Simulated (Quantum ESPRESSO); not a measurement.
# PtS (F-43m) in Quantum ESPRESSO: reference runs

How does PtS come out in PBE? The cell is run as given and disturbed, then over a range of volumes.

All numbers are computed with Quantum ESPRESSO 7.5; they aren't measurements. Logs are shortened: lines on timing, memory, paths and dates and some standing lists are left out, and cuts for length are marked.

### 1 Starting point

The structure is cubic, space group F-43m (No. 216). The conventional cell has a = 5.791 Å, b = 5.791 Å, c = 5.791 Å, α = 90.00°, β = 90.00°, γ = 90.00°. Around Pt (site symmetry -43m) lie 4 S at 2.51 Å. S (site symmetry -43m) has 4 Pt at 2.51 Å as nearest neighbours.

The cell comes from a database or a generator and needn't be the stable form of this composition.

### 2 Single point, PBE

Contents of pw.in:

```
&CONTROL
  calculation = 'scf'
  prefix = 'pwscf'
  outdir = './tmp'
  pseudo_dir = './pseudo'
  tprnfor = .true.
  tstress = .true.
  disk_io = 'nowf'
/
&SYSTEM
  ibrav = 0
  nat = 2
  ntyp = 2
  ecutwfc = 55
  ecutrho = 440
  nbnd = 18
  occupations = 'smearing'
  smearing = 'fd'
  degauss = 0.00367493
/
&ELECTRONS
  conv_thr = 4d-10
  electron_maxstep = 120
  mixing_beta = 0.5
/
ATOMIC_SPECIES
Pt   195.0840 pt_pbe_v1.4.uspp.F.UPF
S     32.0600 s_pbe_v1.4.uspp.F.UPF
CELL_PARAMETERS angstrom
   0.0000000000    2.8954083300    2.8954083300
   2.8954083300    0.0000000000    2.8954083300
   2.8954083300    2.8954083300    0.0000000000
ATOMIC_POSITIONS crystal
Pt     0.0000000000    0.0000000000    0.0000000000
S      0.2500000000    0.2500000000    0.2500000000
K_POINTS automatic
8 8 8 0 0 0
```

Potentials or basis: SSSP 1.3 efficiency PBE.

Launch:

```sh
OMP_NUM_THREADS=1 pw.x -in pw.in > pw.out
```

pw.out:

```text
This program is part of the open-source Quantum ESPRESSO suite
     for quantum simulation of materials; please cite
[... 9 lines left out ...]
     --------------------
     sticks:   dense  smooth     PW     G-vecs:    dense   smooth      PW
     Sum        1813     913    271                51109    18149    2975

     Using Slab Decomposition

     bravais-lattice index     =            0
     lattice parameter (alat)  =       7.7379  a.u.
     unit-cell volume          =     327.6092 (a.u.)^3
     number of atoms/cell      =            2
     number of atomic types    =            2
     number of electrons       =        22.00
     number of Kohn-Sham states=           18
     kinetic-energy cutoff     =      55.0000  Ry
     charge density cutoff     =     440.0000  Ry
     scf convergence threshold =      4.0E-10
     mixing beta               =       0.5000
     number of iterations used =            8  plain     mixing
     Exchange-correlation=  SLA  PW   PBX  PBC
                           (   1   4   3   4   0   0   0)

     celldm(1)=   7.737910  celldm(2)=   0.000000  celldm(3)=   0.000000
     celldm(4)=   0.000000  celldm(5)=   0.000000  celldm(6)=   0.000000

     crystal axes: (cart. coord. in units of alat)
               a(1) = (   0.000000   0.707107   0.707107 )
               a(2) = (   0.707107   0.000000   0.707107 )
               a(3) = (   0.707107   0.707107   0.000000 )

     reciprocal axes: (cart. coord. in units 2 pi/alat)
               b(1) = ( -0.707107  0.707107  0.707107 )
               b(2) = (  0.707107 -0.707107  0.707107 )
               b(3) = (  0.707107  0.707107 -0.707107 )

     PseudoPot. # 1 for Pt read from file:
     pt_pbe_v1.4.uspp.F.UPF
     Pseudo is Ultrasoft + core correction, Zval = 16.0
     Generated by new atomic code, or converted to UPF format
     Using radial grid of  985 points,  6 beta functions with:
                l(1) =   0
                l(2) =   0
                l(3) =   1
                l(4) =   1
                l(5) =   2
                l(6) =   2
     Q(r) pseudized with  8 coefficients,  rinner =    1.300   1.300   1.300
                                                       1.300   1.300

     PseudoPot. # 2 for S  read from file:
     s_pbe_v1.4.uspp.F.UPF
     Pseudo is Ultrasoft + core correction, Zval =  6.0
     Generated by new atomic code, or converted to UPF format
     Using radial grid of  907 points,  6 beta functions with:
                l(1) =   0
                l(2) =   0
                l(3) =   1
                l(4) =   1
                l(5) =   2
                l(6) =   2
     Q(r) pseudized with  8 coefficients,  rinner =    1.300   1.300   1.300
                                                       1.300   1.300

     atomic species   valence    mass     pseudopotential
     Pt               16.00   195.08400     Pt( 1.00)
     S                 6.00    32.06000     S ( 1.00)

     24 Sym. Ops. (no inversion) found

   Cartesian axes

     site n.     atom                  positions (alat units)
         1        Pt     tau(   1) = (   0.0000000   0.0000000   0.0000000  )
         2        S      tau(   2) = (   0.3535534   0.3535534   0.3535534  )

     number of k points=    29  Fermi-Dirac smearing, width (Ry)=  0.0037
                       cart. coord. in units 2pi/alat
        k(    1) = (   0.0000000   0.0000000   0.0000000), wk =   0.0039062
        k(    2) = (   0.0883883   0.0883883  -0.0883883), wk =   0.0312500
        k(    3) = (   0.1767767   0.1767767  -0.1767767), wk =   0.0312500
        k(    4) = (   0.2651650   0.2651650  -0.2651650), wk =   0.0312500
        k(    5) = (  -0.3535534  -0.3535534   0.3535534), wk =   0.0156250
        k(    6) = (   0.1767767   0.0000000   0.0000000), wk =   0.0234375
[... 21 lines left out ...]
        k(   28) = (  -0.7071068   0.1767767  -0.0000000), wk =   0.0468750
        k(   29) = (  -0.7071068   0.3535534   0.0000000), wk =   0.0234375

     Dense  grid:    51109 G-vectors     FFT dimensions: (  54,  54,  54)

     Smooth grid:    18149 G-vectors     FFT dimensions: (  40,  40,  40)

     Initial potential from superposition of free atoms

     starting charge      21.5000, renormalised to      22.0000

     negative rho (up, down):  1.888E-01 0.000E+00
     Starting wfcs are   16 randomized atomic wfcs +    2 random wfcs

     Self-consistent Calculation

     iteration #  1     ecut=    55.00 Ry     beta= 0.50
     Davidson diagonalization with overlap
     ethr =  1.00E-02,  avg # of iterations =  4.9

     negative rho (up, down):  1.757E-01 0.000E+00

     total energy              =    -234.00338153 Ry
     estimated scf accuracy    <       1.68213692 Ry

     iteration #  2     ecut=    55.00 Ry     beta= 0.50
     Davidson diagonalization with overlap
     ethr =  7.65E-03,  avg # of iterations =  2.0
[... 19 lines left out ...]
     negative rho (up, down):  1.783E-01 0.000E+00

     total energy              =    -234.75629978 Ry
     estimated scf accuracy    <       0.00087250 Ry

     iteration #  5     ecut=    55.00 Ry     beta= 0.50
     Davidson diagonalization with overlap
     c_bands:  1 eigenvalues not converged
     ethr =  3.97E-06,  avg # of iterations =  3.3

     negative rho (up, down):  1.783E-01 0.000E+00

     total energy              =    -234.75636839 Ry
     estimated scf accuracy    <       0.00010669 Ry

     iteration #  6     ecut=    55.00 Ry     beta= 0.50
     Davidson diagonalization with overlap
     ethr =  4.85E-07,  avg # of iterations =  2.0
[... 42 lines left out ...]
     iteration # 11     ecut=    55.00 Ry     beta= 0.50
     Davidson diagonalization with overlap
     ethr =  3.66E-12,  avg # of iterations =  1.8

     negative rho (up, down):  1.783E-01 0.000E+00

     End of self-consistent calculation

          k = 0.0000 0.0000 0.0000 (  2229 PWs)   bands (ev):

   -44.1141 -44.1141 -44.1141  -5.6548   3.1853   3.1853   3.1853   5.7891
     5.7891   8.6707   9.7326   9.7326   9.7326  14.9426  14.9426  14.9426
    19.7005  20.3369

          k = 0.0884 0.0884-0.0884 (  2235 PWs)   bands (ev):

   -44.1147 -44.1142 -44.1142  -5.5810   3.0746   3.2357   3.2357   5.7757
     5.7757   8.4960   9.5797   9.5797   9.8262  14.5060  15.1440  15.1440
    19.8070  19.8071
[... 13 lines left out ...]
          k =-0.3536-0.3536 0.3536 (  2276 PWs)   bands (ev):

   -44.1177 -44.1148 -44.1148  -5.1220   2.8272   3.4915   3.4915   5.9424
     5.9424   6.1258   8.5076   8.5076  10.8630  15.4521  15.8630  15.8630
    19.0918  20.4351

          k = 0.1768 0.0000 0.0000 (  2233 PWs)   bands (ev):

   -44.1147 -44.1143 -44.1143  -5.5563   3.0012   3.2761   3.2761   5.6939
     5.8418   8.5571   9.3218   9.3218  10.1772  14.1436  15.3426  15.3426
    18.9422  20.1689

          k = 0.2652 0.0884-0.0884 (  2243 PWs)   bands (ev):

   -44.1156 -44.1146 -44.1145  -5.4088   2.8381   3.3742   3.3956   5.6364
     5.8887   7.9455   8.8834   8.9924  10.7244  13.8420  15.5345  15.8015
    18.5424  19.8705
[... 19 lines left out ...]
          k =-0.0884-0.2652 0.2652 (  2251 PWs)   bands (ev):

   -44.1164 -44.1149 -44.1145  -5.2822   2.8410   3.4107   3.4241   5.6948
     5.9079   7.2211   8.2866   9.1278  11.0455  14.4312  15.2759  15.7291
    19.0831  20.0578

          k = 0.0000-0.1768 0.1768 (  2239 PWs)   bands (ev):

   -44.1153 -44.1146 -44.1143  -5.4702   2.9407   3.2996   3.3271   5.6988
     5.8365   8.1557   8.8511   9.5130  10.3581  14.2364  15.3175  15.3533
    19.1436  19.7115

          k = 0.3536 0.0000 0.0000 (  2269 PWs)   bands (ev):

   -44.1159 -44.1149 -44.1149  -5.3108   2.6597   3.5358   3.5358   5.5134
     5.9727   7.9609   8.4001   8.4001  11.2860  13.1888  16.4099  16.4099
    17.5283  19.7623

          k = 0.4419 0.0884-0.0884 (  2257 PWs)   bands (ev):

   -44.1167 -44.1152 -44.1151  -5.1564   2.5909   3.6520   3.6889   5.5383
     6.0336   7.0636   7.9690   8.0620  11.9560  13.2679  16.1748  16.8962
    18.1880  19.7949
[... 7 lines left out ...]
          k =-0.0884-0.4419 0.4419 (  2262 PWs)   bands (ev):

   -44.1171 -44.1159 -44.1150  -5.0242   2.9653   3.4153   3.7064   5.5820
     5.8294   6.5319   7.2985   8.2091  12.2971  14.2808  16.0282  16.4593
    19.0666  19.9578

          k = 0.0000-0.3536 0.3536 (  2269 PWs)   bands (ev):

   -44.1168 -44.1157 -44.1148  -5.1278   2.9240   3.3768   3.5702   5.6966
     5.8647   6.8613   7.4169   8.7343  11.9138  14.5808  15.0876  16.0936
    19.2554  20.3548

          k = 0.5303-0.0000 0.0000 (  2265 PWs)   bands (ev):

   -44.1171 -44.1154 -44.1154  -5.0538   2.4336   3.8885   3.8885   5.5047
     6.1091   6.9205   7.4867   7.4867  12.3519  12.9074  16.9982  17.9485
    17.9485  19.3541

          k =-0.0884-0.6187 0.6187 (  2264 PWs)   bands (ev):

   -44.1174 -44.1157 -44.1155  -4.9716   2.4828   3.9407   3.9808   5.6678
     6.0900   6.2397   7.2664   7.3437  12.7599  13.1010  16.7802  17.9119
    18.7603  20.0554

          k = 0.0000-0.5303 0.5303 (  2257 PWs)   bands (ev):

   -44.1171 -44.1162 -44.1153  -4.9600   2.7319   3.7300   3.8973   5.4730
     5.9388   6.3781   7.0857   7.6813  12.7896  13.6722  16.7756  17.1642
    18.2576  20.3579

          k =-0.7071 0.0000 0.0000 (  2272 PWs)   bands (ev):

   -44.1176 -44.1156 -44.1156  -4.9439   2.3711   4.0855   4.0855   5.8116
     6.1235   6.1673   7.0782   7.0782  12.7260  12.9315  17.0313  19.1845
    19.2551  19.2551

          k = 0.3536 0.1768 0.0000 (  2267 PWs)   bands (ev):

   -44.1163 -44.1151 -44.1147  -5.2573   2.7446   3.4668   3.5293   5.6012
     5.9601   7.3898   8.0216   8.8145  11.4556  13.7903  15.4035  16.3284
    18.4951  20.0349

          k =-0.2652-0.4419 0.6187 (  2264 PWs)   bands (ev):

   -44.1170 -44.1155 -44.1149  -5.1009   2.8247   3.4392   3.6736   5.6967
     5.9130   6.6057   7.5963   8.4361  12.0079  14.3929  15.0945  16.7170
    18.9796  20.4356
[... 13 lines left out ...]
          k =-0.0884-0.4419 0.6187 (  2253 PWs)   bands (ev):

   -44.1171 -44.1161 -44.1154  -4.9714   2.8313   3.4852   3.9798   5.5863
     5.9161   6.3463   6.9881   7.8591  12.8254  13.9641  15.8030  17.1887
    18.9154  20.6038

          k = 0.0000-0.3536 0.5303 (  2268 PWs)   bands (ev):

   -44.1169 -44.1162 -44.1152  -4.9983   3.0044   3.2983   3.8809   5.5861
     5.8033   6.7436   6.8233   8.1003  12.6790  14.3570  15.2209  17.1939
    18.8372  20.2175

          k =-0.7071 0.1768-0.0000 (  2244 PWs)   bands (ev):

   -44.1173 -44.1158 -44.1155  -4.9443   2.5741   3.7991   4.0893   5.8061
     5.8923   6.1590   6.9088   7.5354  13.0014  13.2765  16.8151  17.1901
    19.5116  20.4683

          k =-0.7071 0.3536 0.0000 (  2244 PWs)   bands (ev):

   -44.1169 -44.1163 -44.1155  -4.9447   3.0253   3.2524   4.0929   5.6357
     6.0054   6.1619   6.7128   7.8450  13.0830  14.2573  15.6559  16.6076
    19.7941  20.9929

     the Fermi energy is     8.0852 ev

!    total energy              =    -234.75640022 Ry
     estimated scf accuracy    <          1.1E-11 Ry
     smearing contrib. (-TS)   =      -0.00166507 Ry
     internal energy E=F+TS    =    -234.75473515 Ry

     The total energy is F=E-TS. E is the sum of the following terms:
     one-electron contribution =     -85.90773934 Ry
     hartree contribution      =      52.64793870 Ry
     xc contribution           =     -65.08411619 Ry
     ewald contribution        =    -136.41081831 Ry

     convergence has been achieved in  11 iterations

     negative rho (up, down):  1.783E-01 0.000E+00

     Forces acting on atoms (cartesian axes, Ry/au):

     atom    1 type  1   force =    -0.00000000    0.00000000    0.00000000
     atom    2 type  2   force =     0.00000000    0.00000000    0.00000000

     Total force =     0.000000     Total SCF correction =     0.000000

     Computing stress (Cartesian axis) and pressure

     negative rho (up, down):  1.783E-01 0.000E+00
          total   stress  (Ry/bohr**3)                   (kbar)     P=     -137.55
  -0.00093502  -0.00000000   0.00000000         -137.55       -0.00        0.00
  -0.00000000  -0.00093502  -0.00000000           -0.00     -137.55       -0.00
   0.00000000  -0.00000000  -0.00093502            0.00       -0.00     -137.55

=------------------------------------------------------------------------------=
   JOB DONE.
=------------------------------------------------------------------------------=
```

It took 35 s on 1 thread of Arm Neoverse V1, shared host; peak memory 0.23 GiB.

What came out:

* Free energy: -3194.0235 eV
* Pressure: -13.8 GPa
* Band gap on the k mesh: none (metal or under the smearing width)

[end of part 1 of 2]
